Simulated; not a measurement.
The guess for Al5Cu3 was made by a generator: species swapped into a database cell of Ti3Al5 (P4/mmm, No. 123), with Cu on the Ti sites. The dimensions are guesses.

```
CELL_PARAMETERS angstrom
3.84678 0.00000 0.00000
0.00000 3.84678 0.00000
0.00000 0.00000 8.22215
ATOMIC_POSITIONS crystal
Al 0.00000 0.50000 0.25049
Al 0.00000 0.50000 0.74951
Al 0.50000 0.00000 0.25049
Al 0.50000 0.00000 0.74951
Al 0.00000 0.00000 0.00000
Cu 0.00000 0.00000 0.50000
Cu 0.50000 0.50000 0.00000
Cu 0.50000 0.50000 0.50000
```

These are results of DFT PBE, scalar-relativistic, plane waves, PAW, not measurements. Cutoff 420 eV, Gaussian smearing, Γ-centred meshes. Cell and atoms relax first on a coarse mesh, the cell is then made exact in the group found at 0.06 to 0.08 Å, and last on a converged mesh; the steps can't lower the symmetry of their start. No spin polarisation.

A guess keeps its type if space group and coordination stay and the shape of the cell changes little (axis ratios within about 15 %, angles within 6°); the volume may change.

Question: Will the relaxed cell still be of the starting type?

Answer: It keeps its type. The symmetry stays P4/mmm (No. 123). The volume per atom shrinks by 5.0 %, from 15.2 to 14.4 Å³. The shortest distance goes from 2.72 Å (Al–Cu, Al–Al and Cu–Cu) to 2.63 Å (Al–Cu). The ratio c/a of the conventional cell changes by a factor of 0.90. Counting neighbours within 15 % of an atom's shortest distance, the start has Al 12, Cu 12 and the end Al 12, Cu 12.

The last run used an 8×8×4 mesh (in the run's order of axes) for its 8-atom cell and Gaussian smearing of 0.10 eV. A structure relaxed within its symmetry needn't be a true minimum. Another cell of the same search, in R-3m, lies 102 meV/atom lower, so this cell isn't the stable form at this level.

Time and hardware: 3 of the runs behind this (PBE cell relaxation; inputs of 8 atoms) took 23 s to 4.4 min of wall time each, on one thread of Arm Neoverse V2. Launch command: `dft run input.yaml --threads 1 --pin off --max-ram 2560MiB --backend cpu --events-out ev --progress --plain --runs-dir out`. The hosts were shared with other jobs. The program was a development build.
